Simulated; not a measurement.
Input

```yaml
crystal:
  lattice:
    - [0.0, 2.0121024959, 2.0121024959]
    - [2.0121024959, 0.0, 2.0121024959]
    - [2.0121024959, 2.0121024959, 0.0]
  atoms:
    - { symbol: Ge, position: [0.0, 0.0, 0.0] }
hamiltonian:
  xc: pbesol
  pseudopotentials:
    kind: paw
    paw:
      Ge: "pseudopotentials/Ge.paw"
basis:
  ecutwfc: 420
  fft_grid_basis: typed
kpoints:
  mp_grid: { grid: [15, 15, 15], shift: [0, 0, 0] }
magnetization:
  spin_polarized: false
scf:
  occupations: { method: fermi_dirac, width: 0.1 }
  lower_state_search: "off"
output:
  stress: true
```

Terminal output

```
Warning: the record states the generating functional pbe (its physics header spells it `PBE`), which answers neither for hamiltonian.xc's functional nor for the pbesol family's — results may be inconsistent (PPs are generated against a specific XC)
Engine: dft, aarch64-unknown-linux-gnu
Pseudopotentials: kind: paw
Pseudopotential: Ge, paw, valence charge 14, recommended cutoff 420 eV (normal) 
Functional definition: PBEsol
  exchange = pbesol_x
  correlation = pbesol_c
Crystal: 1 atoms, lattice volume = 16.292 Å³
Basis set: ecut = 420 eV, 331 PW (Γ)
Bands: 11, of which v1, the nominal top of the filled ones, is band 7 counted from 1 (6 counted from 0)
Symmetry: 48 space group operations
Space group: Fm-3m (ITA 225), of the structure as read, at distance tolerance 2.5e-5 Å
k-points: 120 of 3375
Non-local potential: Ge, projectors of the file, l = 0: 2, l = 1: 2, l = 2: 3, l = 3: 1
PAW form: soft (Blöchl's): semilocal exchange-correlation on the pseudo side does not see the compensation charge
PAW frozen core: Ge, regenerated for the run's functional, and the local potential with it (the file was generated under x = pbe(κ = 0.804, μ = 0.2195149727645171), c = pbe(β = 0.06672455060314922))
PAW one-centre angular grid: Ge, 590 points (default); XC on 64 Gauss nodes
Initial density: superposition of atomic densities (neutral atoms: chi_scale 0, normalization atom), corrected by the library's trained network
Initial wavefunctions: pseudopotential atomic-orbital guess
Functional: x = pbesol(κ = 0.804, μ = 0.12345679012345678), c = pbesol(β = 0.046)
SCF iter   1: F=—  HF=-4253.145977 eV  |F-HF|=—  |Δ(HF+E_count)|=         —  Δρ=2.03e-3  dr2=1.97e-4  ethr=1.77e-3  ⟨swp⟩=5.0  Hψ=7138  notcnv=0
SCF iter   2: F=—  HF=-4253.145679 eV  |F-HF|=—  |Δ(HF+E_count)|=   2.98e-4  Δρ=8.31e-4  dr2=2.77e-5  ethr=1.41e-6  ⟨swp⟩=2.0  Hψ=3078  notcnv=0
SCF iter   3: F=—  HF=-4253.145686 eV  |F-HF|=—  |Δ(HF+E_count)|=   7.53e-6  Δρ=1.74e-4  dr2=1.20e-6  ethr=1.98e-7  ⟨swp⟩=2.4  Hψ=2107  notcnv=0
SCF iter   4: F=—  HF=-4253.145688 eV  |F-HF|=—  |Δ(HF+E_count)|=   1.19e-6  Δρ=7.58e-5  dr2=3.86e-7  ethr=8.57e-9  ⟨swp⟩=2.0  Hψ=2133  notcnv=0
iter 5 did not close the SCF: its close was put off for the readings that it lacked (scf_convergence_deferred on its scf_iter line)
SCF iter   5: F=-4253.145687 eV  HF=-4253.145687 eV  |F-HF|=3.46e-8  |Δ(HF+E_count)|=   3.97e-7  Δρ=1.45e-5  dr2=1.41e-8  ethr=2.76e-9  ⟨swp⟩=2.0  Hψ=2112  notcnv=0
SCF iter   6: F=-4253.145687 eV  HF=-4253.145687 eV  |F-HF|=1.86e-10  |Δ(HF+E_count)|=   1.47e-8  Δρ=1.11e-6  dr2=7.93e-11  ethr=1.01e-10  ⟨swp⟩=1.0  Hψ=3931  notcnv=0
SCF 1 converged in 6 iterations: F = -4253.145687 eV  dr2 = 7.93e-11
SCF converged after 6 iterations
Free energy (F): -4253.145687 eV
Harris-Foulkes:  -4253.145687 eV  (|F-HF|=1.86e-10)
Internal energy: -4253.130744 eV  (E = F + TS)
E sigma→0 (E₀):  -4253.138215 eV
Entropy (-TS):   -0.014944 eV (-14.944 meV/atom)
Fermi energy:    13.485668 eV
--- Per-component energies (eV) ---
  E_band       = -83.572775
  E_kinetic    = 112.714421
  E_local      = -2008.193621  (includes V_loc(G=0)·N_el)
  E_nonlocal   = 417.254700
  E_hartree    = 883.865769
  E_xc         = -76.341829
  E_vxc        = -66.388969  (∫ρ·V_xc dr)
  E_paw        = -1975.577771  (= ΣΔE_a)
  E_vpaw       = -306.691496  (= ΣTr[D̂ρ^β])
  E_aug_tail   = 0.000150  (compensation charges beyond the density's cutoff)
  E_ewald      = -1607.770499
  E_core_change = 0.917936  (= ΣΔE_core)
  E_smearing   = -0.014944  (= −TS)
  E_closure    = 0.000000  (closes the sum)
  Σ components = -4253.145687   (vs F -4253.145687, Δ=0.00e0)
--- Stress (GPa, compression-positive) ---
       12.712862       0.000000      -0.000000
       -0.000000      12.712862      -0.000000
       -0.000000      -0.000000      12.712862
  P = ⅓ Tr σ = 12.7129 GPa (127.129 kbar)
```

Timing: the PBEsol equation of state behind this took 0.75 s of wall time on 2 threads of Arm Neoverse V2. The host was shared with other jobs. The program was a development build.
